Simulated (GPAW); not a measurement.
# CuO (P-6m2) in GPAW: further runs, part 2 of 2

GPAW 26.7.0. The steps go on from the part before.

## 4. Relaxation of cell and atoms, r4SCAN, target pressure 20 GPa, at which the enthalpy is minimised

Contents of run.py:

```python
from ase.filters import FrechetCellFilter
from ase.io import read, write
from ase.optimize import BFGS
from ase.units import GPa
from gpaw import GPAW, PW

atoms = read('POSCAR')

calc = GPAW(mode=PW(800),
            xc='MGGA_X_R4SCAN+MGGA_C_R2SCAN',
            kpts={'size': (8, 8, 7), 'gamma': True},
            occupations={'name': 'fermi-dirac', 'width': 0.05},
            nbands=19,
            convergence={'density': 1e-06, 'energy': 1e-06, 'eigenstates': 1e-10},
            maxiter=150,
            txt='gpaw.txt')
atoms.calc = calc
opt = BFGS(FrechetCellFilter(atoms, scalar_pressure=20 * GPa), trajectory='relax.traj', logfile='-')
done = opt.run(fmax=0.01, steps=40)
calc.write('gs.gpw')
write('result.traj', atoms)
print('Converged:', done)
print('Cell:', atoms.cell.cellpar().round(4))
print('Volume:', round(atoms.get_volume(), 4))
print(atoms.get_scaled_positions().round(5))
```

Contents of POSCAR:

```
CuO
1.0
    2.8363251093      0.0000000000      0.0000000000
   -1.4181625547      2.4563295981      0.0000000000
    0.0000000000      0.0000000000      2.7681127800
Cu O
1 1
Direct
    0.0000000000      0.0000000000      0.0000000000
    0.6666666667      0.3333333333      0.5000000000
```

Potentials or basis: GPAW PAW data sets (gpaw-data 1.2.1), pw.

The run is started by

```console
OMP_NUM_THREADS=1 python run.py
```

gpaw.txt:

```text
__  _  _
 | _ |_)|_||  |
 |__||  | ||/\| - 26.7.0

Input parameters:
  mode=PW(ecut=800.0),
  convergence={'density': 1e-06, 'energy': 1e-06, 'eigenstates': 1e-10},
  kpts=MonkhorstPack(size=(8, 8, 7), gamma=True),
  maxiter=150,
  nbands=19,
  occupations=Occupations(name='fermi-dirac', width=0.05),
  xc=XC(name='MGGA_X_R4SCAN+MGGA_C_R2SCAN')

Diagonalizing LCAO Hamiltonian
Converting LCAO to pw mode

           O

       Cu

Atoms  # Å, Bohr magnetons
|   | symbol |        x |        y |        z |    initial magnetic moments |
|---|--------|----------|----------|----------|-----------------------------|
| 0 |     Cu | 0.000000 | 0.000000 | 0.000000 | ( 0.0000,  0.0000,  0.0000) |
| 1 |      O | 1.418163 | 0.818777 | 1.384056 | ( 0.0000,  0.0000,  0.0000) |

Unit cell  # Å
| periodic |         x |        y |        z |  lengths |     angles |
|----------|-----------|----------|----------|----------|------------|
|      yes |  2.836325 | 0.000000 | 0.000000 | 2.836325 |  90.000000 |
|      yes | -1.418163 | 2.456330 | 0.000000 | 2.836325 |  90.000000 |
|      yes |  0.000000 | 0.000000 | 2.768113 | 2.768113 | 120.000000 |

Number of symmetries: 12
Symmetry operations  # r_c * U_cc + t_c -> r_c
|    | kind |            matrix            |
|----|------|------------------------------|
|  0 |  σ   |  1, 1, 0,  0,-1, 0,  0, 0, 1 |
|  1 |  C2  |  1, 1, 0,  0,-1, 0,  0, 0,-1 |
|  2 |  E   |  1, 0, 0,  0, 1, 0,  0, 0, 1 |
|  3 |  σ   |  1, 0, 0,  0, 1, 0,  0, 0,-1 |
|  4 |  C3  |  0, 1, 0, -1,-1, 0,  0, 0, 1 |
|  5 |  S3  |  0, 1, 0, -1,-1, 0,  0, 0,-1 |
|  6 |  σ   |  0,-1, 0, -1, 0, 0,  0, 0, 1 |
|  7 |  C2  |  0,-1, 0, -1, 0, 0,  0, 0,-1 |
|  8 |  σ   | -1, 0, 0,  1, 1, 0,  0, 0, 1 |
|  9 |  C2  | -1, 0, 0,  1, 1, 0,  0, 0,-1 |
| 10 |  C3  | -1,-1, 0,  1, 0, 0,  0, 0, 1 |
| 11 |  S3  | -1,-1, 0,  1, 0, 0,  0, 0,-1 |
[... 172 lines left out ...]
|          1 |         2.580 |     2.000 |
|          2 |         2.580 |     2.000 |
|          3 |         2.991 |     2.000 |
|          4 |         3.575 |     2.000 |
|          5 |         4.547 |     2.000 |
[... 9 lines left out ...]
|         15 |        33.814 |     0.000 |
|         16 |        33.814 |     0.000 |
|        ... |               |           |
|         18 |        39.314 |     0.000 |

No gap
No difference between direct/indirect transitions

Stress tensor  # eV/Ang^3
|        x |        y |        z |
|----------|----------|----------|
| 0.019686 | 0.000000 | 0.000000 |
| 0.000000 | 0.019686 | 0.000000 |
| 0.000000 | 0.000000 | 0.096606 |

Forces  # eV/Ang
|        x |        y |       z |
|----------|----------|---------|
|  0.00000 |  0.00000 | 0.00000 |  # Cu   0
| -0.00000 | -0.00000 | 0.00000 |  # O    1

Interpolating wave functions to new cell

           O

       Cu

Atoms  # Å, Bohr magnetons
|   | symbol |        x |        y |        z |    initial magnetic moments |
|---|--------|----------|----------|----------|-----------------------------|
| 0 |     Cu | 0.000000 | 0.000000 | 0.000000 | ( 0.0000,  0.0000,  0.0000) |
| 1 |      O | 1.404117 | 0.810667 | 1.363107 | ( 0.0000,  0.0000,  0.0000) |

Unit cell  # Å
| periodic |         x |         y |        z |  lengths |     angles |
|----------|-----------|-----------|----------|----------|------------|
|      yes |  2.808233 | -0.000000 | 0.000000 | 2.808233 |  90.000000 |
|      yes | -1.404117 |  2.432001 | 0.000000 | 2.808233 |  90.000000 |
|      yes |  0.000000 |  0.000000 | 2.726215 | 2.726215 | 120.000000 |

Number of symmetries: 12
Symmetry operations  # r_c * U_cc + t_c -> r_c
|    | kind |            matrix            |
|----|------|------------------------------|
|  0 |  σ   |  1, 1, 0,  0,-1, 0,  0, 0, 1 |
|  1 |  C2  |  1, 1, 0,  0,-1, 0,  0, 0,-1 |
|  2 |  E   |  1, 0, 0,  0, 1, 0,  0, 0, 1 |
|  3 |  σ   |  1, 0, 0,  0, 1, 0,  0, 0,-1 |
|  4 |  C3  |  0, 1, 0, -1,-1, 0,  0, 0, 1 |
|  5 |  S3  |  0, 1, 0, -1,-1, 0,  0, 0,-1 |
|  6 |  σ   |  0,-1, 0, -1, 0, 0,  0, 0, 1 |
|  7 |  C2  |  0,-1, 0, -1, 0, 0,  0, 0,-1 |
|  8 |  σ   | -1, 0, 0,  1, 1, 0,  0, 0, 1 |
|  9 |  C2  | -1, 0, 0,  1, 1, 0,  0, 0,-1 |
| 10 |  C3  | -1,-1, 0,  1, 0, 0,  0, 0, 1 |
| 11 |  S3  | -1,-1, 0,  1, 0, 0,  0, 0,-1 |
[... 174 lines left out ...]
|          1 |         2.878 |     2.000 |
|          2 |         2.879 |     2.000 |
|          3 |         3.341 |     2.000 |
|          4 |         3.974 |     2.000 |
|          5 |         4.990 |     2.000 |
[... 9 lines left out ...]
|         15 |        34.878 |     0.000 |
|         16 |        34.878 |     0.000 |
|        ... |               |           |
|         18 |        40.528 |     0.000 |

No gap
No difference between direct/indirect transitions

Stress tensor  # eV/Ang^3
|         x |         y |        z |
|-----------|-----------|----------|
| -0.016821 | -0.000000 | 0.000000 |
| -0.000000 | -0.016821 | 0.000000 |
|  0.000000 |  0.000000 | 0.044154 |

Forces  # eV/Ang
|        x |       y |       z |
|----------|---------|---------|
|  0.00000 | 0.00000 | 0.00000 |  # Cu   0
| -0.00000 | 0.00000 | 0.00000 |  # O    1

Interpolating wave functions to new cell

           O

       Cu

Atoms  # Å, Bohr magnetons
|   | symbol |        x |         y |         z |    initial magnetic moments |
|---|--------|----------|-----------|-----------|-----------------------------|
| 0 |     Cu | 0.000000 | -0.000000 | -0.000000 | ( 0.0000,  0.0000,  0.0000) |
| 1 |      O | 1.367278 |  0.789398 |  1.307572 | ( 0.0000,  0.0000,  0.0000) |

Unit cell  # Å
| periodic |         x |         y |         z |  lengths |     angles |
|----------|-----------|-----------|-----------|----------|------------|
|      yes |  2.734557 |  0.000000 |  0.000000 | 2.734557 |  90.000000 |
|      yes | -1.367278 |  2.368195 | -0.000000 | 2.734557 |  90.000000 |
|      yes |  0.000000 | -0.000000 |  2.615145 | 2.615145 | 120.000000 |

Number of symmetries: 12
Symmetry operations  # r_c * U_cc + t_c -> r_c
|    | kind |            matrix            |
|----|------|------------------------------|
|  0 |  σ   |  1, 1, 0,  0,-1, 0,  0, 0, 1 |
|  1 |  C2  |  1, 1, 0,  0,-1, 0,  0, 0,-1 |
|  2 |  E   |  1, 0, 0,  0, 1, 0,  0, 0, 1 |
|  3 |  σ   |  1, 0, 0,  0, 1, 0,  0, 0,-1 |
|  4 |  C3  |  0, 1, 0, -1,-1, 0,  0, 0, 1 |
|  5 |  S3  |  0, 1, 0, -1,-1, 0,  0, 0,-1 |
|  6 |  σ   |  0,-1, 0, -1, 0, 0,  0, 0, 1 |
|  7 |  C2  |  0,-1, 0, -1, 0, 0,  0, 0,-1 |
|  8 |  σ   | -1, 0, 0,  1, 1, 0,  0, 0, 1 |
|  9 |  C2  | -1, 0, 0,  1, 1, 0,  0, 0,-1 |
| 10 |  C3  | -1,-1, 0,  1, 0, 0,  0, 0, 1 |
| 11 |  S3  | -1,-1, 0,  1, 0, 0,  0, 0,-1 |
[... 193 lines left out ...]
No gap
No difference between direct/indirect transitions

Stress tensor  # eV/Ang^3
|         x |         y |         z |
|-----------|-----------|-----------|
| -0.147904 | -0.000000 |  0.000000 |
| -0.000000 | -0.147904 |  0.000000 |
|  0.000000 |  0.000000 | -0.145610 |

Forces  # eV/Ang
|       x |        y |       z |
|---------|----------|---------|
| 0.00000 |  0.00000 | 0.00000 |  # Cu   0
| 0.00000 | -0.00000 | 0.00000 |  # O    1

Interpolating wave functions to new cell

           O

       Cu

Atoms  # Å, Bohr magnetons
|   | symbol |        x |         y |         z |    initial magnetic moments |
|---|--------|----------|-----------|-----------|-----------------------------|
| 0 |     Cu | 0.000000 | -0.000000 | -0.000000 | ( 0.0000,  0.0000,  0.0000) |
| 1 |      O | 1.372375 |  0.792341 |  1.314146 | ( 0.0000,  0.0000,  0.0000) |

Unit cell  # Å
| periodic |         x |        y |         z |  lengths |     angles |
|----------|-----------|----------|-----------|----------|------------|
|      yes |  2.744750 | 0.000000 |  0.000000 | 2.744750 |  90.000000 |
|      yes | -1.372375 | 2.377023 | -0.000000 | 2.744750 |  90.000000 |
|      yes |  0.000000 | 0.000000 |  2.628292 | 2.628292 | 120.000000 |
[... 211 lines left out ...]
No gap
No difference between direct/indirect transitions

Stress tensor  # eV/Ang^3
|         x |         y |         z |
|-----------|-----------|-----------|
| -0.127072 | -0.000000 |  0.000000 |
| -0.000000 | -0.127072 |  0.000000 |
|  0.000000 |  0.000000 | -0.116730 |

Forces  # eV/Ang
|        x |        y |       z |
|----------|----------|---------|
|  0.00000 | -0.00000 | 0.00000 |  # Cu   0
| -0.00000 |  0.00000 | 0.00000 |  # O    1

Interpolating wave functions to new cell

           O

       Cu

Atoms  # Å, Bohr magnetons
|   | symbol |        x |         y |         z |    initial magnetic moments |
|---|--------|----------|-----------|-----------|-----------------------------|
| 0 |     Cu | 0.000000 | -0.000000 | -0.000000 | ( 0.0000,  0.0000,  0.0000) |
| 1 |      O | 1.372302 |  0.792299 |  1.313148 | ( 0.0000,  0.0000,  0.0000) |

Unit cell  # Å
| periodic |         x |        y |         z |  lengths |     angles |
|----------|-----------|----------|-----------|----------|------------|
|      yes |  2.744604 | 0.000000 |  0.000000 | 2.744604 |  90.000000 |
|      yes | -1.372302 | 2.376897 | -0.000000 | 2.744604 |  90.000000 |
|      yes |  0.000000 | 0.000000 |  2.626296 | 2.626296 | 120.000000 |
[... 941 lines left out ...]
Stress tensor  # eV/Ang^3
|         x |         y |         z |
|-----------|-----------|-----------|
| -0.125341 | -0.000000 |  0.000000 |
| -0.000000 | -0.125341 |  0.000000 |
|  0.000000 |  0.000000 | -0.125575 |

Forces  # eV/Ang
|        x |       y |       z |
|----------|---------|---------|
|  0.00000 | 0.00000 | 0.00000 |  # Cu   0
| -0.00000 | 0.00000 | 0.00000 |  # O    1

# Writing to gs.gpw (mode='')
```

Hardware: 1 thread of Arm Neoverse V2, shared host.

What came out:

| Property | Result |
| --- | --- |
| Free energy | -18.5540 eV |
| Relaxed volume | 8.57 Å³/atom |
| Relaxed cell | a = 2.750 Å, b = 2.750 Å, c = 2.618 Å, α = 90.00°, β = 90.00°, γ = 120.00° |
| Space group after relaxing (to 0.05 Å) | P-6m2 (No. 187) |
| Energy change on relaxing (the enthalpy is what falls) | +32.3 meV/atom |
| Ionic steps | 8 |
| Pressure after relaxing | 20.1 GPa |
| Band gap on the k mesh | none (metal or under the smearing width) |

Step by step:
```tsv
step	energy change (eV)	largest force (eV/Å)	pressure (GPa)	volume (Å³)
1	0.0000	0.0000	-7.26	19.29
2	-0.0212	0.0000	-0.56	18.62
3	0.0948	0.0000	23.57	16.94
4	0.0649	0.0000	19.81	17.15
5	0.0667	0.0000	20.09	17.13
6	0.0680	0.0000	20.38	17.12
7	0.0667	0.0000	20.31	17.13
8	0.0646	0.0000	20.09	17.15
```

Final structure:
```yaml
crystal:
  lattice:
    - [2.74981, 0.00000, 0.00000]
    - [-1.37491, 2.38141, 0.00000]
    - [0.00000, 0.00000, 2.61846]
  atoms:
    - { symbol: Cu, position: [0.00000, 0.00000, 0.00000] }
    - { symbol: O, position: [0.66667, 0.33333, 0.50000] }
```

Caveat: with this Cu data set, volumes or pressures lay over 1.5 % or 2 GPa off other programs in two to four cells of ten; the real-space grid changes only in steps as the cell moves; the PAW data sets were made with another functional, which shifts forces and pressure a little; an odd number of electrons without spin polarisation forces a metal; a magnetic or distorted state may lie lower; the run has no spin polarisation; semilocal functionals often make such compounds metallic where correlation or magnetic order opens a gap, which also shifts bond lengths.

## 5. The runs side by side

| level | potentials or basis | cell | optimizer | fmax | max steps | target pressure | gap on the mesh (eV) | pressure (GPa) | relaxed volume (Å³/atom) |
| --- | --- | --- | --- | --- | --- | --- | --- | --- | --- |
| PBEsol+D3(BJ) | PAW data sets generated in the run's folder for this functional, pw | relaxed | BFGS | 0.01 eV/Å | 40 | - | none | 0.0 | 9.09 |
| RPBE+D4 | the program's PAW data sets (release 1.2.1) made for this functional, pw | relaxed | LBFGS | 0.02 eV/Å | 60 | - | none | 0.0 | 9.58 |
| r4SCAN | GPAW PAW data sets (gpaw-data 1.2.1), pw | relaxed to 20 GPa | BFGS | 0.01 eV/Å | 40 | 20 GPa | none | 20.1 | - |

Alike in all rows: task relaxation of cell and atoms; no spin polarisation; k mesh 8 × 8 × 7; cutoff (eV) 800; smearing fermi-dirac 0.05 eV.

Caveats: with this Cu data set, volumes or pressures lay over 1.5 % or 2 GPa off other programs in two to four cells of ten; the real-space grid changes only in steps as the cell moves; an odd number of electrons without spin polarisation forces a metal; a magnetic or distorted state may lie lower; the run has no spin polarisation; semilocal functionals often make such compounds metallic where correlation or magnetic order opens a gap, which also shifts bond lengths; pairwise dispersion overbinds metals, which lowers pressure and volume (some runs).

Absolute energies hang on the potentials; compare differences alone.
